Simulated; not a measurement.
# InAs: a single-point run

The task is a single-point run on InAs. The structure is shown as the input types it. The cell is built on a prototype (CsCl type) and needn't be the phase found in nature.

Method: density functional or hybrid calculation with the settings of its input, plane waves (as first typed).

9 further runs of the same task are left out: 5 for a known fault of the program, 4 that didn't finish.

## 1. Starting point

Symmetry: Pm-3m, No. 221, cubic system. Conventional cell: a = 3.537 Å, b = 3.537 Å, c = 3.537 Å, α = 90.00°, β = 90.00°, γ = 90.00°. In (site symmetry m-3m) is surrounded by 8 As at 3.06 Å. As (site symmetry m-3m) is surrounded by 8 In at 3.06 Å.

Structure file:

```cif
data_structure
_symmetry_space_group_name_H-M 'Pm-3m'
_symmetry_Int_Tables_number 221
_cell_length_a 3.5365
_cell_length_b 3.5365
_cell_length_c 3.5365
_cell_angle_alpha 90.000
_cell_angle_beta 90.000
_cell_angle_gamma 90.000
_cell_volume 44.23
loop_
_atom_site_label
_atom_site_type_symbol
_atom_site_symmetry_multiplicity
_atom_site_Wyckoff_symbol
_atom_site_fract_x
_atom_site_fract_y
_atom_site_fract_z
_atom_site_occupancy
In1 In 1 a 0.00000 0.00000 0.00000 1
As1 As 1 b 0.50000 0.50000 0.50000 1
```

## 2. The run

Input file input.yaml:

```yaml
crystal:
  lattice:
    - [3.536541081, 0.0, 0.0]
    - [0.0, 3.536541081, 0.0]
    - [0.0, 0.0, 3.536541081]
  atoms:
    - { symbol: In, position: [0.0, 0.0, 0.0] }
    - { symbol: As, position: [0.5, 0.5, 0.5] }
kpoints:
  mp_grid: { grid: [6, 6, 6] }
hamiltonian:
  xc: pbe
scf:
  occupations: { method: fermi_dirac, width: 0.02 }
  n_extra_bands: 4
  convergence: { dr2_threshold: 0.01 }
  max_iter: 51
output:
  forces: true
  stress: true
  eigenvalues: true
```

On the command line:

```sh
dft run input.yaml --threads 4 --pin off --max-ram 3686MiB --backend cpu --events-out ev --progress --plain --runs-dir out
```

**Question.** How will this run end, and is anything wrong with its input?

This run ends as converged, with warnings (force scf threshold loose, stress scf threshold loose). Its log warns: «scf.convergence.dr2_threshold = 1e-2 eV is looser than this run's default, which is 1e-7 eV or tighter. The error in the forces grows as the threshold's square root ...»

The threshold asked is loose, but the program put off the close and ended at dr2 = 4.7e-8, so little accuracy was lost here.

To check: delete scf.convergence.dr2_threshold (the default then holds).

Of two timed runs behind this (inputs of 2 atoms), the shorter needed 3 s of wall time and the longer 3.7 s, on 4 threads (processor not recorded). Of these: PBE single point, 3.7 s. The program was a development build.
